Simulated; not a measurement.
## Kick test of a cell of SiC

The cell was reached from a generator's guess, though it ends in a space group that the Crystallography Open Database lists for this formula.

Theory: DFT PBE, scalar-relativistic, plane waves, PAW. Plane waves to 420 eV, a k mesh through Γ of 10×10×10 on the computed 2-atom cell and Gaussian smearing (0.02 eV); no spin polarisation.

The cell below (2 atoms, space group F-43m (No. 216)) is relaxed within its symmetry.

```yaml
crystal:
  lattice:
    - [0.00000, 2.18986, 2.18986]
    - [2.18986, 0.00000, 2.18986]
    - [2.18986, 2.18986, 0.00000]
  atoms:
    - { symbol: Si, position: [0.50000, 0.50000, 0.50000] }
    - { symbol: C, position: [0.25000, 0.25000, 0.25000] }
```

For the test a repeat of it with 8 atoms (edges 3.10, 5.36, 5.36 Å) was strained at random (σ = 1.5 % a component), the atoms were moved at random (σ = 0.15 Å), and all was relaxed again on a coarse 4×4×4 mesh (in the run’s order of axes) with 0.10 eV smearing, with no symmetry imposed.

Problem. Is the structure stable against such a distortion?

Solution. It returns, within 1 meV/atom of the unmoved cell on that mesh and with the same symmetry when read at 0.1 Å (Imm2 at 0.01 Å, so small strains and shifts remain). No instability shows in this cell; modes of other wave vectors, which need another repeat, aren't tested.

Wall times, where recorded: PBE single point (8 atoms), 3.2 s; PBE cell relaxation (2 runs, 2 to 8 atoms), 4.5 to 46 s each. They ran on one thread of Arm Neoverse V2. Launch command: `dft run input.yaml --threads 1 --pin off --max-ram 2560MiB --backend cpu --events-out ev --progress --plain --runs-dir out`. The times give a sense of scale, and aren't a controlled comparison. The hosts were shared with other jobs. The program was a development build.
